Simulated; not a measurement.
# BaMgF4: the cost of one run

Computed with an electronic-structure code (DFT PBE, scalar-relativistic, plane waves, PAW, unless a step's input says otherwise).

## Step 1: The system as given

It takes space group P4/mmm (No. 123, tetragonal). Conventional cell: a = 4.059 Å, b = 4.059 Å, c = 6.549 Å, α = 90.00°, β = 90.00°, γ = 90.00°. Ba (site symmetry 4/mmm) has 8 F at 3.12 Å as nearest neighbours. Mg (site symmetry 4/mmm) has 6 F at 2.03 to 2.05 Å as nearest neighbours. Around F (site symmetry 4mm) lie 1 Mg at 2.05 Å. Around F (site symmetry mmm) lie 2 Mg at 2.03 Å.

Coordinates:

```
CELL_PARAMETERS angstrom
4.05900 0.00000 0.00000
0.00000 4.05900 0.00000
0.00000 0.00000 6.54949
ATOMIC_POSITIONS crystal
Ba 0.50000 0.50000 0.50000
Mg 0.00000 0.00000 0.00000
F 0.00000 0.00000 0.68700
F 0.50000 0.00000 0.00000
F 0.00000 0.50000 0.00000
F 0.00000 0.00000 0.31300
```

The cell is invented: perovskite family, Dion-Jacobson layers, n = 1 (P4/mmm, No. 123). Lengths come from tabulated atomic sizes and are only a guess.

## Step 2: Probe: one point on a coarse mesh

Contents of input.yaml:

```yaml
crystal:
  lattice:
    - [4.059, 0.0, 0.0]
    - [0.0, 4.059, 0.0]
    - [0.0, 0.0, 6.54948974]
  atoms:
    - { symbol: Ba, position: [0.5, 0.5, 0.5] }
    - { symbol: Mg, position: [0.0, 0.0, 0.0] }
    - { symbol: F, position: [0.0, 0.0, 0.68699852] }
    - { symbol: F, position: [0.5, 0.0, 0.0] }
    - { symbol: F, position: [0.0, 0.5, 0.0] }
    - { symbol: F, position: [0.0, 0.0, 0.31300148] }
basis:
  ecutwfc: 420
kpoints:
  mp_grid: { grid: [4, 4, 4] }
hamiltonian:
  xc: pbe
scf:
  occupations: { method: gaussian, width: 0.1 }
  lower_state_search: "off"
output:
  forces: true
  stress: true
  eigenvalues: true
```

On the command line:

```bash
$ dft run input.yaml --threads 1 --pin off --max-ram 2048MiB --backend cpu --events-out ev --progress --plain --runs-dir out
```

Q: Estimate wall time and peak memory on 1 thread of Intel Xeon 6975P-C (Granite Rapids), shared host.

About 1.9 s, with a peak of 0.43 GiB.
